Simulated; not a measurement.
Level of theory: DFT PBE, scalar-relativistic, plane waves, PAW. Settings: cutoff 420 eV, Γ-centred meshes spaced at most about 0.3 Å⁻¹, and about 0.25 Å⁻¹ or finer for metals (2π included), Gaussian smearing. No spin polarisation.

All energies are static (0 K, no zero-point motion).

Task: Which of these relaxed structures of SbS₃ is the lowest in energy?
A.

```
Sb S
1.0
     4.23172    0.00000    0.00000
     0.00000    4.23172    0.00000
     0.00000    0.00000    4.23172
Sb S
1 3
Direct
  0.00000 0.00000 0.00000
  0.00000 0.50000 0.50000
  0.50000 0.00000 0.50000
  0.50000 0.50000 0.00000
```

B.

```
Sb S
1.0
    -1.84851    1.84851    6.15760
     1.84851   -1.84851    6.15760
     1.84851    1.84851   -6.15760
Sb S
1 3
Direct
  0.00000 0.00000 0.00000
  0.50000 0.50000 0.00000
  0.25000 0.75000 0.50000
  0.75000 0.25000 0.50000
```

C.

```
Sb S
1.0
     5.06015    0.00000    0.00000
     0.00000    5.06015    0.00000
     0.00000    0.00000    5.06015
Sb S
1 3
Direct
  0.00000 0.00000 0.00000
  0.50000 0.00000 0.00000
  0.00000 0.50000 0.00000
  0.00000 0.00000 0.50000
```

D.

```
Sb S
1.0
     0.00000    3.34176    3.34176
     3.34176    0.00000    3.34176
     3.34176    3.34176    0.00000
Sb S
1 3
Direct
  0.00000 0.00000 0.00000
  0.25000 0.25000 0.25000
  0.75000 0.75000 0.75000
  0.50000 0.50000 0.50000
```

Result: B. The next of these, D, lies 148 meV/atom higher. Forms: B I4/mmm; D BiF3 (D0_3) type, Fm-3m; C ReO3 type, Pm-3m; A Pm-3m. Counting S atoms around Sb (those within 1.25 times the shortest such distance or 1.15 times the sum of covalent radii, 1.27 where that leaves under three; a plus sign parts nearer from farther groups; the shortest distance is added where it exceeds 1.18 times the sum of covalent radii): B has Sb 4; D has Sb 8+6 from 2.9 Å; C has Sb 6; A has Sb 12 from 3.0 Å. All come from invented guesses. The lowest form computed isn't among them: it has space group Im-3m (No. 229), 20.9 Å³/atom and lies 151 meV/atom below the best shown. Even the lowest of the cells shown lies +0.43 eV/atom against the elements.

Weakly bound directions are ill-defined at this level, which has no dispersion term (I4/mmm), and this can change margins and order among such cells. These runs have no spin–orbit coupling, which can matter for Sb. In I4/mmm, Fm-3m, Pm-3m at 32.4 Å³/atom, Pm-3m at 18.9 Å³/atom an odd number of electrons in the primitive cell allows no gap without spin; a larger cell or a magnetic state could open one. Cells relaxed within their symmetry can be saddle points. Some candidate types were left out of the draw beforehand, so a known form may be missing.
